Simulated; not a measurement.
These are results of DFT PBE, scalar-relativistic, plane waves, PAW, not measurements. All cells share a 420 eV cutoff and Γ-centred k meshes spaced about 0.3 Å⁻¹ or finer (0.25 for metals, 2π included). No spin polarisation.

Temperature and zero-point effects are left out.

Two forms of Al5Cu3 were relaxed alike.

A.

```xyz
8
Lattice="2.8142 0.0000 0.0000 0.0000 2.8142 0.0000 0.0000 0.0000 14.4161" Properties=species:S:1:pos:R:3 pbc="T T T"
Al    0.0000    0.0000   12.3195
Al    0.0000    0.0000    2.0966
Al    0.0000    0.0000    5.5005
Al    0.0000    0.0000    8.9156
Al    1.4071    1.4071    0.0000
Cu    1.4071    1.4071    3.8040
Cu    1.4071    1.4071    7.2080
Cu    1.4071    1.4071   10.6120
```

B.

```xyz
8
Lattice="3.9167 0.0000 0.0000 0.0000 3.9167 0.0000 0.0000 0.0000 7.5314" Properties=species:S:1:pos:R:3 pbc="T T T"
Al    0.0000    1.9583    2.0051
Al    0.0000    1.9583    5.5263
Al    1.9583    0.0000    2.0051
Al    1.9583    0.0000    5.5263
Al    0.0000    0.0000    0.0000
Cu    0.0000    0.0000    3.7657
Cu    1.9583    1.9583    0.0000
Cu    1.9583    1.9583    3.7657
```

Question: Which arrangement of the elements on these sites is preferred, and by what margin?

Answer: A is lower, by 34 meV/atom. The two share one framework of sites and differ in which element sits where. A has Al and Cu ordered on fcc sites, space group P4/mmm (No. 123), 14.3 Å³/atom and no gap on its mesh; B has Al and Cu ordered on fcc sites, space group P4/mmm (No. 123), 14.4 Å³/atom and no gap. Counting all near atoms (those within 1.25 times the shortest distance at each site), A and B both have Al 12, Cu 12. In A, around Al on a site of symmetry 4mm lie 4 Cu at 2.62 Å and 8 Al at 2.81–2.89 Å; Al on a second site of symmetry 4mm has 8 Cu at 2.61–2.62 Å and 4 Al at 2.81 Å; around Cu on a site of symmetry 4mm lie 8 Al at 2.61–2.62 Å and 4 Cu at 2.81 Å; 2 more sites not described. In B, around Al on a site of symmetry 2mm lie 4 Cu at 2.63 Å, 6 Al at 2.77–2.80 Å and 2 Cu at 2.80 Å; around Al on a site of symmetry 4/mmm lie 4 Cu at 2.77 Å and 8 Al at 2.80 Å; around Cu on its first site lie 8 Al at 2.63 Å and 4 Cu at 2.77 Å; 2 more sites not described. Both come from invented guesses. The lowest form computed isn't among them: it has space group R-3m (No. 166), 15.4 Å³/atom and lies 69 meV/atom below the best shown.

Timing: 12 of the runs behind this (PBE cell relaxation; inputs of 8 atoms) needed 23 s to 4.4 min of wall time each (median 57 s), on one thread of Arm Neoverse V2. Launch command: `dft run input.yaml --threads 1 --pin off --max-ram 2560MiB --backend cpu --events-out ev --progress --plain --runs-dir out`. The hosts were shared, and the program was a development build.
